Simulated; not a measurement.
The calculation used DFT PBE, scalar-relativistic, plane waves, PAW. The screen uses 420 eV, coarse Γ-centred meshes (up to 0.6 Å⁻¹ on the start cell), Gaussian smearing of 0.15 eV, tolerances of 0.08 eV/Å and 0.8 GPa and 16 steps at most, with the symmetry of each start kept. Magnetic atoms start with parallel moments. Energies are free energies per atom, good to about 0.1 eV/atom between metallic cells, end volumes are rough, and groups of ends are read at 0.1 Å.

Two trial cells of Cu₄Bi₂S, not yet relaxed:

A.

```
Cu Bi S
1.0
     4.57392    0.00000    0.00000
    -2.28696    3.96114    0.00000
     0.00000    0.00000    8.65464
Cu Bi S
4 2 1
Direct
  0.50000 0.00000 0.50000
  0.00000 0.50000 0.50000
  0.50000 0.50000 0.50000
  0.00000 0.00000 0.50000
  0.00000 0.00000 0.78398
  0.00000 0.00000 0.21602
  0.00000 0.00000 0.00000
```

B.

```
Cu Bi S
1.0
     0.00000    4.05764    4.05764
     4.05764    0.00000    4.05764
     4.05764    4.05764    0.00000
Cu Bi S
4 2 1
Direct
  0.90975 0.90975 0.90975
  0.90975 0.90975 0.27075
  0.90975 0.27075 0.90975
  0.27075 0.90975 0.90975
  0.25000 0.25000 0.25000
  0.50000 0.50000 0.50000
  0.75000 0.75000 0.75000
```

Problem. Which is lower as given, and which after relaxing?

Solution. As given, B is lower by 1.66 eV/atom. Relaxed, B is lower by 0.38 eV/atom, so the order holds. A goes from P6/mmm at 22.4 Å³/atom to P6/mmm at 29.9 Å³/atom and gains 1.63 eV/atom. B goes from F-43m at 19.1 Å³/atom to F-43m at 21.0 Å³/atom and gains 0.35 eV/atom. The closest pair in A goes from Bi–S at 1.87 Å to Cu–Cu at 2.43 Å. The closest pair in B goes from Cu–Cu at 2.07 Å to Cu–S at 2.16 Å. At the end: counting Bi or Cu atoms around S (for each partner element, those within 1.25 times its shortest distance or 1.15 times the sum of covalent radii, where it is the nearest in units of that sum or under 1.3), A has S 2 and B has S 4.

Spin–orbit coupling, which can matter for Bi, is left out. No Hubbard U is applied to the 3d shell of Cu. The starting moments died out in these cells; another start or a finer mesh might hold them.

Run times: of two of the runs behind this (PBE cell relaxation; inputs of 7 atoms), the shorter took 55 s of wall time and the longer 2.6 min, on one thread of Arm Neoverse V1. Launch command: `dft run input.yaml --threads 1 --pin off --max-ram 2560MiB --backend cpu --events-out ev --progress --plain --runs-dir out`. The hosts were shared, and the program was a development build.
